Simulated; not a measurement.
Level of theory: DFT PBE, scalar-relativistic, plane waves, PAW. All cells share a 420 eV cutoff and Γ-centred k meshes spaced about 0.3 Å⁻¹ or finer (0.25 for metals, 2π included). No spin polarisation in the final relaxations.

Temperature and zero-point effects are left out. All come from trial cells, and lower structures may exist.

Question: Which of these relaxed structures of YLuO is the lowest in energy?
A.

```cif
data_structure
_symmetry_space_group_name_H-M 'P4/nmm:1'
_symmetry_Int_Tables_number 129
_cell_length_a 4.5425
_cell_length_b 4.5425
_cell_length_c 6.3370
_cell_angle_alpha 90.000
_cell_angle_beta 90.000
_cell_angle_gamma 90.000
_cell_volume 130.76
loop_
_atom_site_label
_atom_site_type_symbol
_atom_site_symmetry_multiplicity
_atom_site_Wyckoff_symbol
_atom_site_fract_x
_atom_site_fract_y
_atom_site_fract_z
_atom_site_occupancy
Y1 Y 2 a 0.00000 0.00000 0.00000 1
Lu1 Lu 2 c 0.00000 0.50000 0.56806 1
O1 O 2 c 0.00000 0.50000 0.90713 1
```

B.

```cif
data_structure
_symmetry_space_group_name_H-M 'P4/mmm'
_symmetry_Int_Tables_number 123
_cell_length_a 3.5529
_cell_length_b 3.5529
_cell_length_c 4.5293
_cell_angle_alpha 90.000
_cell_angle_beta 90.000
_cell_angle_gamma 90.000
_cell_volume 57.17
loop_
_atom_site_label
_atom_site_type_symbol
_atom_site_symmetry_multiplicity
_atom_site_Wyckoff_symbol
_atom_site_fract_x
_atom_site_fract_y
_atom_site_fract_z
_atom_site_occupancy
Y1 Y 1 a 0.00000 0.00000 0.00000 1
Lu1 Lu 1 d 0.50000 0.50000 0.50000 1
O1 O 1 c 0.50000 0.50000 0.00000 1
```

C.

```cif
data_structure
_symmetry_space_group_name_H-M 'P-3m1'
_symmetry_Int_Tables_number 164
_cell_length_a 3.6459
_cell_length_b 3.6459
_cell_length_c 11.9801
_cell_angle_alpha 90.000
_cell_angle_beta 90.000
_cell_angle_gamma 120.000
_cell_volume 137.91
loop_
_atom_site_label
_atom_site_type_symbol
_atom_site_symmetry_multiplicity
_atom_site_Wyckoff_symbol
_atom_site_fract_x
_atom_site_fract_y
_atom_site_fract_z
_atom_site_occupancy
Y1 Y 2 d 0.66667 0.33333 0.37913 1
Lu1 Lu 2 d 0.33333 0.66667 0.12160 1
O1 O 2 d 0.66667 0.33333 0.07632 1
```

D.

```cif
data_structure
_symmetry_space_group_name_H-M 'P6_3/mmc'
_symmetry_Int_Tables_number 194
_cell_length_a 3.7168
_cell_length_b 3.7168
_cell_length_c 11.1903
_cell_angle_alpha 90.000
_cell_angle_beta 90.000
_cell_angle_gamma 120.000
_cell_volume 133.88
loop_
_atom_site_label
_atom_site_type_symbol
_atom_site_symmetry_multiplicity
_atom_site_Wyckoff_symbol
_atom_site_fract_x
_atom_site_fract_y
_atom_site_fract_z
_atom_site_occupancy
Y1 Y 2 a 0.00000 0.00000 0.50000 1
Lu1 Lu 2 c 0.33333 0.66667 0.25000 1
O1 O 2 b 0.00000 0.00000 0.75000 1
```

Answer: C. It has space group P-3m1 (No. 164); the next, B, with space group P4/mmm (No. 123), lies 32 meV/atom higher. Counting O atoms around Lu and Y (those within 1.25 times the shortest such distance or 1.15 times the sum of covalent radii; a plus sign parts nearer from farther groups; the shortest distance is added where it is long for a bond), the lowest has Y 1 from 3.6 Å, Lu 3+1 and the next has Y 4, Lu 2.

The k mesh leaves some 4 meV/atom of noise in the energy of each metallic cell. With atoms moved at random, P-3m1 came back. Without a clear test, and held by symmetry: P4/mmm, P4/nmm and P6_3/mmc. Some structure types and database cells were kept out of the candidates from the start, so a known form may be missing.

Time and hardware: 8 of the runs behind this (PBE cell relaxation; inputs of 3 to 6 atoms) took 24 s to 3.6 min of wall time each (median 2.4 min), on one thread of Intel Xeon at 2.7 GHz. Launch command: `dft run input.yaml --threads 1 --pin off --max-ram 2560MiB --backend cpu --events-out ev --progress --plain --runs-dir out`. The hosts were shared, so the times are rough. The program was a development build.
